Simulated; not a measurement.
How far is this AlGa3P4 from the hull?

Theory: DFT PBE, scalar-relativistic, plane waves, PAW. All cells share a 420 eV cutoff and Γ-centred k meshes spaced at most about 0.3 Å⁻¹ (2π included). No spin polarisation.

The zero of energy is the elements' standard structures at the same level; no fitted shifts are applied. The references include black phosphorus.

All energies are static (0 K, no zero-point motion). The reference form of P is held partly by dispersion forces, which this level lacks.

The competitors are the elements and 5 reference phases of this chemical system (from databases or known types: Al3Ga, AlGa3, AlGaP2, AlP, GaP), relaxed at the same level; other known phases may be missing.

The candidate was reached from: Al and Ga ordered on zinc blende sites.

```
Al Ga P
1.0
    -2.75363    2.75363    5.50708
     2.75363   -2.75363    5.50708
     2.75363    2.75363   -5.50708
Al Ga P
1 3 4
Direct
  0.50000 0.50000 0.00000
  0.00000 0.00000 0.00000
  0.25000 0.75000 0.50000
  0.75000 0.25000 0.50000
  0.12565 0.12565 0.50078
  0.37513 0.87435 0.00000
  0.62487 0.62487 0.49922
  0.87435 0.37513 0.00000
```

Problem. Where does it stand against these competitors?

Solution. Too close to call. Its formation energy is -0.481 eV/atom. The lowest competing mixture at this composition is this:

```json
{"phase": "AlP", "space group": "F-43m (No. 216)", "source": "Materials Project", "share of atoms": "0.2500", "ΔE_f (eV/atom)": "-0.633"}
{"phase": "GaP", "space group": "F-43m (No. 216)", "source": "Materials Project", "share of atoms": "0.7500", "ΔE_f (eV/atom)": "-0.432"}
```

The mixture lies at -0.482 eV/atom, and the candidate lies level with it within the noise. The candidate matches no cell in the subsets of the Crystallography Open Database and the Materials Project at hand. Checks: no imaginary mode on a 2×2×2 q mesh.
